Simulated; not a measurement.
A crystal relaxed with r2SCAN has space group Cmmm (No. 65) and a = 8.057 Å, b = 11.422 Å, c = 4.036 Å.

```json
{"atom": "Sr", "site": "2a", "x": "0.0000", "y": "0.0000", "z": "0.0000"}
{"atom": "F", "site": "4j", "x": "0.5000", "y": "0.1184", "z": "0.5000"}
{"atom": "F", "site": "4j", "x": "0.5000", "y": "0.3744", "z": "0.5000"}
{"atom": "Sr", "site": "4f", "x": "0.2500", "y": "0.7500", "z": "0.5000"}
{"atom": "F", "site": "8p", "x": "0.7411", "y": "0.8781", "z": "0.0000"}
{"atom": "Xx", "site": "2b", "x": "0.5000", "y": "0.0000", "z": "0.0000"}
```

The r2SCAN gap is direct at Γ: 7.52 eV. The HSE06 gap is direct at Γ: 8.94 eV. Meshes: r2SCAN 4×4×6, HSE06 2×2×4. r2SCAN's ε∞ is 2.2 in all directions.

Question: Which element is Xx?
A. Mg
B. Ca
C. Ba
D. Be

Answer: B. Xx is Ca: Sr₃CaF₈ on the sites of the fluorite structure (relaxed group Cmmm). Around Sr lie 8 F at 2.48–2.51 Å; around F lie 2 Ca at 2.43 Å and 2 Sr at 2.51 Å; around F lie 4 Sr at 2.46–2.48 Å; around Sr lie 8 F at 2.46–2.51 Å; around F lie 1 Ca at 2.39 Å and 3 Sr at 2.49–2.51 Å; around Ca lie 8 F at 2.39–2.43 Å.

Note: simulated data, non-magnetic, for a generated structure that need not be the stable one.

The meshes of the hybrids are coarse, so their gaps aren't converged to the digits shown.

For a response run the program warns that the ground state's bands aren't all converged, so ε∞ carries an extra error.

Time and hardware: 7 timed runs behind this (inputs of 12 atoms) took 11 to 62 s of wall time each (median 26 s), on one NVIDIA H100 GPU, with 2 threads of AMD EPYC 7R13 (Zen 3). For example: r2SCAN single point, 11 s; r2SCAN relaxation, 26 s; HSE06 single point, 32 s. This isn't a like-for-like benchmark. The hosts were shared, and the program was a development build.
